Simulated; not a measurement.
A trial cell of SiSbSe, before relaxation:

```yaml
crystal:
  lattice:
    - [6.54000, 0.00000, 0.00000]
    - [0.00000, 6.54000, 0.00000]
    - [0.00000, 0.00000, 6.54000]
  atoms:
    - { symbol: Si, position: [0.50000, 0.50000, 0.00000] }
    - { symbol: Si, position: [0.00000, 0.50000, 0.50000] }
    - { symbol: Si, position: [0.00000, 0.00000, 0.00000] }
    - { symbol: Si, position: [0.50000, 0.00000, 0.50000] }
    - { symbol: Sb, position: [0.11500, 0.88500, 0.38500] }
    - { symbol: Sb, position: [0.38500, 0.11500, 0.88500] }
    - { symbol: Sb, position: [0.61500, 0.61500, 0.61500] }
    - { symbol: Sb, position: [0.88500, 0.38500, 0.11500] }
    - { symbol: Se, position: [0.88500, 0.11500, 0.61500] }
    - { symbol: Se, position: [0.61500, 0.88500, 0.11500] }
    - { symbol: Se, position: [0.38500, 0.38500, 0.38500] }
    - { symbol: Se, position: [0.11500, 0.61500, 0.88500] }
```

Theory: DFT PBE, scalar-relativistic, plane waves, PAW. Cutoff 420 eV, Gaussian smearing, Γ-centred meshes. Cell and atoms relax first on a coarse mesh, the cell is then made exact in the group found at 0.06 to 0.08 Å, and last on a converged mesh; the steps can't lower the symmetry of their start. No spin polarisation.

A guess keeps its type if space group and coordination stay and the shape of the cell changes little (axis ratios within about 15 %, angles within 6°); the volume may change.

**Question.** Does this structure survive the relaxation?

**Answer.** It keeps its type. The symmetry stays P2_13 (No. 198). The volume per atom grows by 3.7 %, from 23.3 to 24.2 Å³. The shortest distance goes from 2.61 Å (Sb–Se) to 2.64 Å (Sb–Se). Counting neighbours within 15 % of an atom's shortest distance, the start has Sb 4, Se 4, Si 6 and the end Sb 4, Se 4, Si 6.

The last run used a 6×6×6 mesh for its 12-atom cell and Gaussian smearing of 0.10 eV. These runs have no spin–orbit coupling, which can matter for Sb. A structure relaxed within its symmetry needn't be a true minimum. Another cell of the same search, in P2/m, lies 234 meV/atom lower, so this cell isn't the stable form at this level.

Run times: 3 of the runs behind this (PBE cell relaxation; inputs of 6 to 12 atoms) needed 18 s to 1.7 min of wall time each, on one thread of AMD EPYC 9R45 (Zen 5). Launch command: `dft run input.yaml --threads 1 --pin off --max-ram 2560MiB --backend cpu --events-out ev --progress --plain --runs-dir out`. The hosts were shared, and the program was a development build.
